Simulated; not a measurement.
## Formation energy of SrHg (CsCl-type structure)

Level of theory: DFT, r²SCAN, scalar-relativistic, no spin polarisation; plane waves to 500 eV with PAW datasets, 8×8×8 k-mesh, Gaussian smearing of 0.05 eV. The datasets are the program's generated set soft_2.

The start was a prototype's sites filled with these elements; the Crystallography Open Database holds the compound in this structure.

Symmetry: Pm-3m, No. 221, cubic system. Conventional cell: a = 3.961 Å, b = 3.961 Å, c = 3.961 Å, α = 90.00°, β = 90.00°, γ = 90.00°. Around Sr (site symmetry m-3m) lie 8 Hg at 3.43 Å. Around Hg (site symmetry m-3m) lie 8 Sr at 3.43 Å. (Neighbours are counted to 15 % beyond the shortest distance.)

The elements were computed in their standard states with the same datasets, cutoff and functional. Absolute energies hang on the potentials; compare differences alone.

Energy of the relaxed cell (2 atoms, smearing extrapolated to zero): -17384.088 eV. Elements, in eV/atom: Sr -3555.110, Hg -13827.822.

What is the formation energy?

[-17384.088 − (1 × -3555.110 + 1 × -13827.822)] / 2 = -0.58 eV/atom, or -56 kJ per mole of atoms.

The value is for 0 K, without zero-point energy. A negative value shows stability against the elements alone, not against other compounds or structures.

No spin–orbit coupling, a notable omission for heavy elements.

Timing: the r2SCAN single point behind this (2 atoms in its input) took 8.6 s of wall time on 2 threads (processor not recorded). The program was a development build.
